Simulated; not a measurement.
## Kick test of a cell of Zr2C

The structure comes from a generated guess, relaxed at this level; another structure or a mixture of phases may lie lower.

These are results of DFT PBE, scalar-relativistic, plane waves, PAW, not measurements. Plane waves to 420 eV, a k mesh through Γ of 10×8×6 on the computed 6-atom cell and Gaussian smearing (0.10 eV); no spin polarisation.

The cell below (6 atoms, space group Pmmn (No. 59)) is relaxed within its symmetry.

```
Zr C
1.0
     3.32266    0.00000    0.00000
     0.00000    4.68576    0.00000
     0.00000    0.00000    6.67116
Zr C
4 2
Direct
  0.00000 0.00000 0.86197
  0.50000 0.50000 0.13803
  0.00000 0.00000 0.39014
  0.50000 0.50000 0.60986
  0.00000 0.50000 0.36762
  0.50000 0.00000 0.63238
```

For the test a repeat of it with 12 atoms (edges 3.32, 4.69, 13.34 Å) was strained at random (σ = 1.5 % a component), the atoms were moved at random (σ = 0.05 Å), and all was relaxed again on a coarse 6×6×2 mesh (in the run’s order of axes) with 0.20 eV smearing, with no symmetry imposed.

Task: What happens?

Result: It returns, within 1 meV/atom of the unmoved cell on that mesh and with the same symmetry when read at 0.1 Å (P2_1/m at 0.01 Å, so small strains and shifts remain). No instability shows in this cell; modes of other wave vectors, which need another repeat, aren't tested.

Wall-clock times, where recorded: PBE single point (12 atoms), 23 s; PBE cell relaxation (2 runs, 6 to 12 atoms), 2.8 to 3.7 min each. They ran on one thread of Intel Xeon Platinum 8375C (Ice Lake). Launch command: `dft run input.yaml --threads 1 --pin off --max-ram 2560MiB --backend cpu --events-out ev --progress --plain --runs-dir out`. This isn't a like-for-like benchmark. The hosts were shared, and the program was a development build.
